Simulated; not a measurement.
Energy ranking of Ge4IrW structures

These are results of an electronic-structure code, DFT PBE, scalar-relativistic, plane waves, PAW, not measurements. Settings: cutoff 420 eV, Γ-centred meshes spaced at most about 0.3 Å⁻¹, and about 0.25 Å⁻¹ or finer for metals (2π included), Gaussian smearing. No spin polarisation.

The zero of energy is the elements' standard structures at the same level; no fitted shifts are applied.

These are static total energies at zero pressure. Larger cells and other orderings weren't all tried, so the list isn't exhaustive. Spin–orbit coupling, which can matter for Ir and W, is left out.

Invented guesses were relaxed alike, and ends that match in structure were merged. ΔE counts from the first row. Coordination counts Ge atoms around Ir and W (those within 1.25 times the shortest such distance or 1.15 times the sum of covalent radii; a plus sign parts nearer from farther groups; the shortest distance is added where it is long for a bond). The ends were matched against large subsets of the Crystallography Open Database and the Materials Project, so a missing match doesn't prove that a structure is unreported.

```csv
#,reached from,type and space group,atoms,Å³/atom,coordination,ΔE (meV/atom),gap on mesh (eV),in databases
1,NbMoSe4 type (P-6m2),P-6m2 (No. 187),6,16.7,"Ir 6, W 6",0,0.00,no match
2,B4OsW type (P-6m2),P-6m2 (No. 187),6,18.2,"Ir 8, W 8",136,0.00,no match
3,HfTaB4 type (P6/mmm),P6/mmm (No. 191),6,16.7,"Ir 12, W 12",427,0.00,no match
4,DyCu4Ag type (F-43m),F-43m (No. 216),6,16.7,"Ir 12, W 12",830,0.00,no match
5,random cell,P4/mmm (No. 123),6,21.1,"Ir 4, W 12+8 from 3.6 Å",919,0.00,no match
```

The lowest: Space group P-6m2 (No. 187), hexagonal, a = 3.115 Å, c = 11.907 Å. Ge on its first site has 3 W at 2.64 Å, 3 Ge at 2.83 Å and 6 Ge at 3.12 Å; Ge on its second site is surrounded by 3 Ir at 2.56 Å, 3 Ge at 2.83 Å and 6 Ge at 3.12 Å; Ir has 6 Ge at 2.56 Å and 6 Ir at 3.12 Å; around W lie 6 Ge at 2.64 Å and 6 W at 3.12 Å. Its energy over the elements is +0.15 eV/atom. A positive value: parting into the elements would lower its energy. An observed structure of this formula, if there is one, may be missing.

```
Ge Ir W
1.0
     3.11530    0.00000    0.00000
    -1.55765    2.69793    0.00000
     0.00000    0.00000   11.90723
Ge Ir W
4 1 1
Direct
  0.66667 0.33333 0.16281
  0.33333 0.66667 0.34654
  0.33333 0.66667 0.65346
  0.66667 0.33333 0.83719
  0.00000 0.00000 0.50000
  0.00000 0.00000 0.00000
```

The second: Space group P-6m2 (No. 187), hexagonal, a = 3.902 Å, c = 8.276 Å. Around Ge on its first site lie 3 W at 2.63 Å, 4 Ge at 2.70–2.71 Å and 1 Ir at 2.78 Å; Ge on its second site has 3 Ir at 2.60 Å, 4 Ge at 2.61–2.70 Å and 1 W at 2.83 Å; Ir has 6 Ge at 2.60 Å and 2 Ge at 2.78 Å; W has 6 Ge at 2.63 Å and 2 Ge at 2.83 Å. Counting Ge atoms around Ir and W, the first has Ir 6, W 6 and the second has Ir 8, W 8. The second holds Ge–Ge bonds in all directions (shortest 2.61 Å); in the first the shortest Ge–Ge distance is 2.83 Å, near bonding range too. Cells relaxed within their symmetry can be saddle points.

```xyz
6
Lattice="3.9023 0.0000 0.0000 -1.9511 3.3795 0.0000 0.0000 0.0000 8.2764" Properties=species:S:1:pos:R:3 pbc="T T T"
Ge    0.0000    0.0000    5.4916
Ge    1.9511    1.1265    6.9719
Ge    1.9511    1.1265    1.3044
Ge    0.0000    0.0000    2.7847
Ir    0.0000    0.0000    0.0000
W     1.9511    1.1265    4.1382
```

Some candidate types were left out of the draw beforehand, so a known form may be missing.
